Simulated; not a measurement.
Theory: DFT PBE, scalar-relativistic, plane waves, PAW. Several structures of Ti4W were relaxed, and the powder pattern of one of them was computed from 10° to 70° in 2θ (λ = 1.5406 Å; lines under 1 % are left out).

Cu Kα1 powder pattern (kinematic, no thermal factors).
```json
{"2θ (°)": "14.94", "relative intensity": "46"}
{"2θ (°)": "22.48", "relative intensity": "23"}
{"2θ (°)": "30.13", "relative intensity": "10"}
{"2θ (°)": "35.98", "relative intensity": "8"}
{"2θ (°)": "36.79", "relative intensity": "87"}
{"2θ (°)": "37.92", "relative intensity": "42"}
{"2θ (°)": "39.15", "relative intensity": "100"}
{"2θ (°)": "42.84", "relative intensity": "74"}
{"2θ (°)": "45.90", "relative intensity": "4"}
{"2θ (°)": "47.61", "relative intensity": "43"}
{"2θ (°)": "53.27", "relative intensity": "7"}
{"2θ (°)": "54.12", "relative intensity": "2"}
{"2θ (°)": "59.66", "relative intensity": "22"}
{"2θ (°)": "62.65", "relative intensity": "2"}
{"2θ (°)": "64.67", "relative intensity": "25"}
{"2θ (°)": "65.21", "relative intensity": "8"}
{"2θ (°)": "66.71", "relative intensity": "21"}
{"2θ (°)": "66.80", "relative intensity": "7"}
{"2θ (°)": "69.41", "relative intensity": "7"}
```

Question: Which structure gives it?
A.

Space group Im-3m (No. 229). a = 5.935 Å, b = 5.935 Å, c = 5.935 Å, α = 90.00°, β = 90.00°, γ = 90.00°
| atom | site | symmetry | x | y | z |
| --- | --- | --- | --- | --- | --- |
| Ti | 8c | .-3m | 0.2500 | 0.2500 | 0.2500 |
| W | 2a | m-3m | 0.0000 | 0.0000 | 0.0000 |

B.

Space group P-3m1 (No. 164). a = 2.880 Å, b = 2.880 Å, c = 11.853 Å, α = 90.00°, β = 90.00°, γ = 120.00°
```csv
atom,site,symmetry,x,y,z
Ti,2d,3m.,0.3333,0.6667,0.7982
Ti,2d,3m.,0.3333,0.6667,0.3968
W,1a,-3m.,0.0000,0.0000,0.0000
```

C.

Space group Cmmm (No. 65). a = 5.099 Å, b = 8.410 Å, c = 4.515 Å, α = 90.00°, β = 90.00°, γ = 90.00°
```tsv
atom	site	symmetry	x	y	z
Ti	4j	m2m	0.5000	0.1691	0.5000
Ti	2d	mmm	0.0000	0.0000	0.5000
Ti	2a	mmm	0.0000	0.0000	0.0000
W	2b	mmm	0.5000	0.0000	0.0000
```

Answer: B. Its strongest line, at 2θ = 39.15°, has d = λ/(2 sin θ) = 2.299 Å and is the (1 0 2) reflection of the conventional P-3m1 cell with a = 2.880 Å, c = 11.853 Å. The others have their strongest lines at 21.2° (A); 41.8° (C).

The cells needn't be stable.
